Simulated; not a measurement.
All numbers below come from an electronic-structure code, DFT PBE, scalar-relativistic, plane waves, PAW. Settings: cutoff 420 eV, Γ-centred meshes spaced at most about 0.3 Å⁻¹ (2π included), Gaussian smearing. No spin polarisation in the final relaxations.

All energies are static (0 K, no zero-point motion).

Compare these two cells of ZnCdTe2, each relaxed at this level.

A.

```
CELL_PARAMETERS angstrom
4.51070 0.00000 0.00000
0.00000 4.51070 0.00000
0.00000 0.00000 6.43812
ATOMIC_POSITIONS crystal
Zn 0.50000 0.50000 0.00000
Cd 0.00000 0.00000 0.50000
Te 0.50000 0.00000 0.76972
Te 0.00000 0.50000 0.23028
```

B.

```
CELL_PARAMETERS angstrom
4.50959 0.00000 0.00000
-2.25480 3.90542 0.00000
0.00000 0.00000 7.45245
ATOMIC_POSITIONS crystal
Zn 0.33333 0.66667 0.00381
Cd 0.66667 0.33333 0.50983
Te 0.33333 0.66667 0.36357
Te 0.66667 0.33333 0.89279
```

Problem. Which would you expect to be lower, and how large is the difference?

Solution. A is lower, by 13 meV/atom. A has Zn and Cd ordered on zinc blende sites, space group P-4m2 (No. 115), 32.7 Å³/atom and a gap of 0.72 eV on its mesh; B has Zn and Cd ordered on wurtzite sites, space group P3m1 (No. 156), 32.8 Å³/atom and a gap of 0.63 eV. In A, Zn has 4 Te at 2.70 Å; Cd has 4 Te at 2.85 Å; around Te lie 2 Zn at 2.70 Å and 2 Cd at 2.85 Å. In B, around Zn lie 4 Te at 2.68–2.73 Å; Cd is surrounded by 4 Te at 2.82–2.85 Å; Te on its first site is surrounded by 1 Zn at 2.68 Å and 3 Cd at 2.82 Å; 1 more site not described. Both come from invented guesses.

Spin–orbit coupling, which can matter for Te, is left out. Kohn–Sham gaps at this level usually fall short of measured ones. The missing spin–orbit coupling can work the other way here. Cells relaxed within their symmetry can be saddle points.

Cost: of two of the runs behind this (PBE cell relaxation; inputs of 4 atoms), the shorter needed 32 s of wall time and the longer 86 s, on one thread of Intel Xeon at 2.7 GHz. Launch command: `dft run input.yaml --threads 1 --pin off --max-ram 2560MiB --backend cpu --events-out ev --progress --plain --runs-dir out`. The hosts were shared with other jobs. The program was a development build.
